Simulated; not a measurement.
# Run, Sb2Te2I

The input, for the program (plane waves, PAW):

```yaml
crystal:
  lattice:
    - [7.261415, 0.02828, 0.015443]
    - [0.422748, 5.749991, 3.838012]
    - [-1.125907, -1.049921, 3.935958]
  atoms:
    - { symbol: Sb, position: [0.767881, 0.492958, 0.678943] }
    - { symbol: Sb, position: [0.247527, 0.46091, 0.36218] }
    - { symbol: Te, position: [0.045554, 0.255522, 0.930985] }
    - { symbol: Te, position: [0.883103, 0.740905, 0.08786] }
    - { symbol: I, position: [0.339872, 0.784537, 0.72795] }
kpoints:
  mp_grid: { grid: [3, 3, 5], shift: [0.0, 0.5, 0.5] }
magnetization:
  spin_polarized: true
scf:
  occupations: { method: fermi_dirac }
  lower_state_search: "off"
  max_iter: 200
hamiltonian:
  pseudopotentials: { kind: paw }
  xc: r2scan
basis:
  ecutwfc: 500
  fft_grid_basis: typed
output:
  forces: true
  stress: true
  eigenvalues: true
  bader: true
  populations: true
  elf: true
  write_potential: true
  volumetric_format: npy
  dos:
    e_range: [-12, 8]
    de: 0.05
    projected: { site_lists: { I: [I], Sb: [Sb], Te: [Te] } }
checkpoint:
  read: saved_state
```

The saved state is an earlier solution for the same cell, perhaps on another mesh. The state carries no moments; the state need not be the lowest.

Output (shortened):

```
Pseudopotentials: kind: paw
Pseudopotential: Sb, paw, valence charge 15, recommended cutoff 500 eV (meta_gga), Sb.paw
Pseudopotential: Te, paw, valence charge 16, recommended cutoff 500 eV (meta_gga), Te.paw
Pseudopotential: I, paw, valence charge 17, recommended cutoff 500 eV (meta_gga), I.paw
Functional definition: r2SCAN
  exchange = r2scan_x(k0 = k0, k1 = k1, a1 = a1)
  correlation = r2scan_c
Crystal: 5 atoms, lattice volume = 193.523 Å³
Basis set: ecut = 500 eV, 4935 PW (Γ), exchange–correlation on 216×216×128 points (64 copies of the dense FFT grid, shifted against one another)
Bands: 48, of which v1, the nominal top of the filled ones, is band 40 counted from 1 (39 counted from 0)
Symmetry: 1 space group operations
Space group: P1 (ITA 1), of the structure as read, at distance tolerance 5.8e-5 Å
k-points: 23 of 45 (time reversal used)
Initial density: read from a saved state, or passed on in memory by an earlier SCF of this step, an earlier step, the calling program or the single point that the run made first
Functional: x = r2scan, c = r2scan; τ floored in thin density (d = 2e-4 eV/Å³)
SCF iter   1: F=-34513.9943 eV  Δρ=5.05e-4  dr2=4.49e-4  dr2_τ=1.25e-4  dr2_m=0.00e0  M=0.000 μB ∫|m|=0.000 μB
SCF iter   2: F=-34513.9951 eV  Δρ=3.54e-4  dr2=1.58e-4  dr2_τ=1.85e-5  dr2_m=0.00e0  M=0.000 μB ∫|m|=0.000 μB
SCF iter   3: F=-34513.9952 eV  Δρ=1.43e-4  dr2=8.75e-5  dr2_τ=3.06e-6  dr2_m=0.00e0  M=0.000 μB ∫|m|=0.000 μB
SCF iter   4: F=-34513.9953 eV  Δρ=6.11e-5  dr2=1.17e-5  dr2_τ=6.01e-7  dr2_m=0.00e0  M=0.000 μB ∫|m|=0.000 μB
SCF iter   5: F=-34513.9953 eV  Δρ=2.47e-5  dr2=1.72e-6  dr2_τ=9.99e-8  dr2_m=0.00e0  M=0.000 μB ∫|m|=0.000 μB
SCF iter   6: F=-34513.9953 eV  Δρ=7.08e-6  dr2=1.59e-7  dr2_τ=7.28e-9  dr2_m=0.00e0  M=0.000 μB ∫|m|=0.000 μB
SCF iter   7: F=-34513.9953 eV  Δρ=1.98e-6  dr2=2.35e-8  dr2_τ=2.97e-10  dr2_m=0.00e0  M=0.000 μB ∫|m|=0.000 μB
Magnetization: 0.0000 μB (39.5000 up, 39.5000 down)
Absolute magnetization: 0.0000 μB (∫|ρ↑−ρ↓|)
Spin contamination: 0.0000 ħ² per cell (⟨S²⟩ above its minimum at these occupations)
Per-site moments (μB) at R_I (Å): [(0.0, 0.9498), (0.0, 1.1574), (0.0, 0.9498), (0.0, 1.1520), (0.0, 1.2744)]
Free energy (F): -34513.9953 eV
Harris-Foulkes:  -34513.9953 eV  (|F-HF|=2.35e-8)
Internal energy: -34513.8957 eV  (E = F + TS)
E sigma→0 (E₀):  -34513.9455 eV
Entropy (-TS):   -0.0995 eV (-19.909 meV/atom)
Fermi energy:    7.3261 eV
--- Per-component energies (eV) ---
  E_band       = -1457.3427
  E_kinetic    = 968.8669
  E_local      = -9914.3692  (includes V_loc(G=0)·N_el)
  E_nonlocal   = 15.0791
  E_hartree    = 5114.5095
  E_xc         = -607.8445
  E_vxc        = -571.4875  (∫ρ·V_xc dr)
  E_paw        = -23413.8422  (= ΣΔE_a)
  E_vpaw       = -2220.5649  (= ΣTr[D̂ρ^β])
  E_aug_tail   = -0.0001  (compensation charges beyond the density's cutoff)
  E_vtau       = 36.1139  (kinetic-family band-sum trace: ∫τ·v_τ [+ j·A + Jᵃ·Aᵃ] dr)
  E_ewald      = -6677.9501
  E_core_change = 1.6548  (= ΣΔE_core)
  E_smearing   = -0.0995  (= −TS)
--- Forces (eV/Å), atoms counted from 1 ---
  atom   1  Sb    -6.5042     5.5104    -0.4294
  atom   2  Sb     0.0261     0.2993     0.7141
  atom   3  Te     5.9949    -6.4417    -0.5088
  atom   4  Te     0.4005     0.3461     0.1106
  atom   5  I      0.0827     0.2860     0.1135
--- Stress (GPa, compression-positive) ---
       10.5849      -7.1390       0.4325
       -7.1390      10.7472      -0.2227
        0.4325      -0.2227       5.0955
  P = ⅓ Tr σ = 8.8092 GPa (88.092 kbar)
--- Löwdin populations: 5 sites ---
  site symbol       q [e]    m [muB]
     0     Sb     14.8004     0.0000
     1     Sb     14.7303     0.0000
     2     Te     15.9592     0.0000
     3     Te     15.9629     0.0000
     4      I     17.2441     0.0000
  spilling = 0.0038 (of n_electrons = 79.0000)
--- Bader charges: 5 sites ---
  site symbol  charge [e]  shift [e]    m [muB]
     0     Sb      0.4070     0.0006     0.0000
     1     Sb      0.5778     0.0001     0.0000
     2     Te     -0.3314     0.0006     0.0000
     3     Te     -0.2179     0.0001     0.0000
     4      I     -0.4355     0.0000     0.0000
```

Total energies depend on the potentials used, so only differences within one code and one set of settings carry meaning.

Origin: a cell with a point defect, so it need not be a known compound. Caveats: the input typed no starting moments; the k mesh is coarse if the cell is a metal; atoms or cell far from equilibrium.

Time and hardware: the run behind this (5 atoms in its input) needed 1.9 min of wall time on one thread (processor not recorded). The program was a development build.
